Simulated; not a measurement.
## What a trial cell of ZrSi7 relaxes into

The calculation used DFT PBE, scalar-relativistic, plane waves, PAW. Cutoff 420 eV, Gaussian smearing, Γ-centred meshes. Cell and atoms relax first on a coarse mesh, the cell is then made exact in the group found at 0.06 to 0.08 Å, and last on a converged mesh; the steps can't lower the symmetry of their start. No spin polarisation.

The guess for ZrSi7 was proposed by analogy with related compounds (P4/mmm, No. 123). Its size is a guess.

Space group P4/mmm (No. 123). a = 3.850 Å, b = 3.850 Å, c = 7.930 Å, α = 90.00°, β = 90.00°, γ = 90.00°
| atom | site | symmetry | x | y | z |
| --- | --- | --- | --- | --- | --- |
| Zr | 1a | 4/mmm | 0.0000 | 0.0000 | 0.0000 |
| Si | 1c | 4/mmm | 0.5000 | 0.5000 | 0.0000 |
| Si | 4i | 2mm. | 0.0000 | 0.5000 | 0.2500 |
| Si | 1b | 4/mmm | 0.0000 | 0.0000 | 0.5000 |
| Si | 1d | 4/mmm | 0.5000 | 0.5000 | 0.5000 |

Formation energies are uncorrected and refer to the elements' standard structures at the same level.

Task: What does it relax into?

Result: The symmetry stays P4/mmm (No. 123). The volume per atom grows by 4.4 %, from 14.7 to 15.3 Å³. The shortest distance goes from 2.72 Å (Zr–Si and Si–Si) to 2.67 Å (Zr–Si and Si–Si). The ratio c/a of the conventional cell changes by a factor of 1.10. Conventional cell: a = 3.780 Å, c = 8.588 Å. Around Zr lie 4 Si at 2.67 Å and 8 Si at 2.93 Å; around Si on a site of symmetry 4/mmm lie 4 Zr at 2.67 Å and 8 Si at 2.93 Å; Si on a site of symmetry 2mm is surrounded by 10 Si at 2.67–2.93 Å and 2 Zr at 2.93 Å; around Si on a second site of symmetry 4/mmm lie 12 Si at 2.67–2.79 Å; Si on a third site of symmetry 4/mmm is surrounded by 12 Si at 2.67–2.79 Å.

Space group P4/mmm (No. 123). a = 3.780 Å, b = 3.780 Å, c = 8.588 Å, α = 90.00°, β = 90.00°, γ = 90.00°
| atom | site | symmetry | x | y | z |
| --- | --- | --- | --- | --- | --- |
| Zr | 1a | 4/mmm | 0.0000 | 0.0000 | 0.0000 |
| Si | 1c | 4/mmm | 0.5000 | 0.5000 | 0.0000 |
| Si | 4i | 2mm. | 0.0000 | 0.5000 | 0.2611 |
| Si | 1b | 4/mmm | 0.0000 | 0.0000 | 0.5000 |
| Si | 1d | 4/mmm | 0.5000 | 0.5000 | 0.5000 |

Task: Give its energy and gap.

Result: The formation energy is +0.19 eV/atom. The gap on the 8×8×4 mesh of the 8-atom cell is 0 eV (a metal).

The separate elements lie lower, so it is unstable against them.

The last run used Gaussian smearing of 0.10 eV. Symmetry constrained the relaxation, so the result can be a saddle point. Another cell of the same search, in P2_1, lies 187 meV/atom lower, so this cell isn't the stable form at this level.

Wall times, where recorded: PBE single point (8 atoms), 4.2 s on one thread; PBE cell relaxation (3 runs, 8 to 16 atoms), 4.8 to 66 s each on 1 to 4 threads. They ran on AMD EPYC 9R45 (Zen 5). Launch command of the longest: `dft run input.yaml --threads 4 --pin off --max-ram 10240MiB --backend cpu --events-out ev --progress --plain --runs-dir out`. This isn't a like-for-like benchmark. The hosts were shared with other jobs. The program was a development build.
